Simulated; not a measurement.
A relaxed cell of Si is given with its symmetry left out. The cell was found from a structure generator's guess, not taken from experiment.

Method: DFT PBE, scalar-relativistic, plane waves, PAW. Cutoff 420 eV, Γ-centred mesh, Gaussian smearing, no spin polarisation.

```yaml
crystal:
  lattice:
    - [-1.63924, 1.73582, 3.09372]
    - [1.63924, -1.73582, 3.09372]
    - [1.63924, 1.73582, -3.09372]
  atoms:
    - { symbol: Si, position: [0.30865, 0.80865, 0.50000] }
    - { symbol: Si, position: [0.69135, 0.19135, 0.50000] }
```

Energies count from the standard state of Si at the same level.

(1) Find its symmetry and describe it.

(2) How far does it lie from the standard state of Si?

(3) Is it a metal?

## Answers

(1) Immm (No. 71). Conventional cell: a = 3.278 Å, b = 3.472 Å, c = 6.187 Å. Si is surrounded by 5 Si at 2.37–2.50 Å.

(2) +0.28 eV/atom. It lies above the standard state, so it could only be metastable.

(3) Yes, bands cross the Fermi level on the 24×24×24 mesh.

The last run used a 24×24×24 mesh for its 2-atom cell and Gaussian smearing of 0.10 eV. A later test with randomly moved atoms came back to the same energy, though modes that don't fit the test's cell weren't probed.

Wall-clock times, where recorded: PBE single point (4 atoms), 4 s; PBE cell relaxation (2 runs, 2 to 4 atoms), 28 s to 4.9 min each. They ran on one thread of Intel Xeon Platinum 8375C (Ice Lake). Each time covers all that its run computed. The hosts were shared with other jobs. The program was a development build.
